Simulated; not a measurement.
# Structure optimisation: chlorine, Cl2 molecule

Computed with DFT, BLYP, plane waves (420 eV) with PAW, scalar-relativistic. (PAW data from PBE, frozen cores regenerated.)

k-point mesh 1×1×1, Fermi-Dirac smearing 0.01 eV, no spin polarisation. The box is fixed.

Starting structure:

```
Cl
1.0
    12.00000    0.00000    0.00000
     0.00000   12.30000    0.00000
     0.00000    0.00000   12.60000
Cl
2
Direct
  0.50000 0.50000 0.42063
  0.50000 0.50000 0.57937
```

What is the relaxed bond length?

2.038 Å (start 2.000 Å).

Time and hardware: a run of the BLYP relaxation behind this (2 atoms in its input) needed 13 s of wall time on 4 threads (processor not recorded). The program was a development build.
